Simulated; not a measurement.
The alloy In(As,Sb) on the zincblende lattice, x the share of Sb, all cells relaxed with r2SCAN in a PAW code. The cells were built from prototypes, so some may not be known phases; spin polarisation is off.

End members: InAs (x = 0) with 28.50 Å³ an atom and an HSE06 gap of 0.36 eV (Γ); InSb (x = 1) with 35.27 Å³ and 0.30 eV (Γ). An ordered cell: In₂SbAs (I-42d, 8 atoms, x = 0.500).

What volume does Vegard's law give at x = 0.500, and how far is the ordered cell from it?
Lengths go as V^(1/3): 3.0546 and 3.2795 Å at the ends, so (1 − x) × 3.0546 + x × 3.2795 = 3.1670 Å and V = 31.76 Å³ an atom. The relaxed cell has 31.71 Å³, -0.2 % from Vegard's value.

The HSE06 gap of that cell is 0.23 eV (Γ). What bowing does it imply?
The straight line gives (1 − x) × 0.36 + x × 0.30 = 0.330 eV, so b = (0.330 − 0.23)/(x(1 − x)) = +0.100/0.2500 = 0.40 eV. It belongs to this ordering; a random alloy can bow more or less.

Use that b to estimate the gap at x = 0.250.
E_g ≈ 0.35 − 0.40 × 0.1875 = 0.27 eV. The ordered cell In₄SbAs₃ (P-4m2, 8 atoms, x = 0.250) has 0.17 eV, -0.10 eV from the estimate; orderings and meshes differ from cell to cell.

Use that b to estimate the gap at x = 0.333.
E_g ≈ 0.34 − 0.40 × 0.2222 = 0.25 eV. The ordered cell In₃SbAs₂ (Imm2, 6 atoms, x = 0.333) has 0.16 eV, -0.10 eV from the estimate; orderings and meshes differ from cell to cell.

No spin-orbit coupling is included; it can move band edges with weight on the heavy atoms by tenths of an eV.

The meshes of the hybrids are coarse, so their gaps aren't converged to the digits shown.

Time and hardware: 20 timed runs behind this (inputs of 2 to 8 atoms) took 0.98 s to 6.5 min of wall time each (median 42 s), on 4 threads of various Arm Neoverse and Intel Xeon processors. Of these: r2SCAN relaxation (5 runs), 5.1 s to 2 min each; HSE06 single point (5 runs), 14 s to 6.5 min each. Each time covers all that its run computed. The hosts were shared with other jobs. The program was a development build.
